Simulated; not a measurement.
**ZnCdSe2: a single-point run**

Wanted: a converged single-point run for ZnCdSe2, and a check of what comes out. The structure is shown as the input types it. The cell is built on a prototype (ordering on zincblende) and needn't be the phase found in nature.

Computed with an electronic-structure code (density functional or hybrid calculation with the settings of its input, plane waves (as first typed), unless a step's input says otherwise).

3 further runs of the same task are left out: 3 that didn't finish.

## 1. Starting point

The structure is tetragonal, space group P-4m2 (No. 115). Conventional cell: a = 4.151 Å, b = 4.151 Å, c = 5.955 Å, α = 90.00°, β = 90.00°, γ = 90.00°. Zn (site symmetry -4m2) has 4 Se at 2.47 Å as nearest neighbours. Around Se (site symmetry 2mm) lie 2 Zn at 2.47 Å and 2 Cd at 2.64 Å. Around Cd (site symmetry -4m2) lie 4 Se at 2.64 Å.

Coordinates:

```
CELL_PARAMETERS angstrom
4.15060 0.00000 0.00000
0.00000 4.15060 0.00000
0.00000 0.00000 5.95477
ATOMIC_POSITIONS crystal
Zn 0.00000 0.00000 0.00000
Se 0.00000 0.50000 0.22620
Cd 0.50000 0.50000 0.50000
Se 0.50000 0.00000 0.77380
```

## 2. Running it

input.yaml reads:

```yaml
crystal:
  lattice:
    - [4.1506020747, 0.0, 0.0]
    - [0.0, 4.1506020747, 0.0]
    - [0.0, 0.0, 5.9547743167]
  atoms:
    - { symbol: Zn, position: [0.0, 0.0, 0.0] }
    - { symbol: Se, position: [0.0, 0.5, 0.2262045898] }
    - { symbol: Cd, position: [0.5, 0.5, 0.5] }
    - { symbol: Se, position: [0.5, 0.0, 0.7737954102] }
kpoints:
  mp_grid: { grid: [2, 4, 6] }
hamiltonian:
  xc: r2scan
scf:
  occupations: { method: fixed }
  n_extra_bands: 5
output:
  forces: true
  stress: true
  eigenvalues: true
```

Run with:

```console
> dft run input.yaml --threads 4 --pin off --max-ram 3686MiB --backend cpu --events-out ev --progress --plain --runs-dir out
```

What happens when this is run?

The run converged and reported no error, with warnings (symmetry narrowed by mesh). Its log warns: «crystal.symmetry: narrowed to the stabiliser of the k-point mesh — unitary ops 8 → 4; excluded 4 operations that carry a point of the 2×4×6 mesh (shift [0, 0 ...»

Look at the input: kpoints.mp_grid.grid is [2, 4, 6]. The mesh has lower symmetry than the crystal, so equivalent directions are sampled differently.

The test: set kpoints.mp_grid.grid to [4, 4, 4].

Time and hardware: of two timed runs behind this (inputs of 4 atoms), the shorter took 7.7 s of wall time and the longer 10 s, on 4 threads of Arm Neoverse N1. Of these: r2SCAN single point, 7.7 s. The hosts were shared with other jobs. The program was a development build.
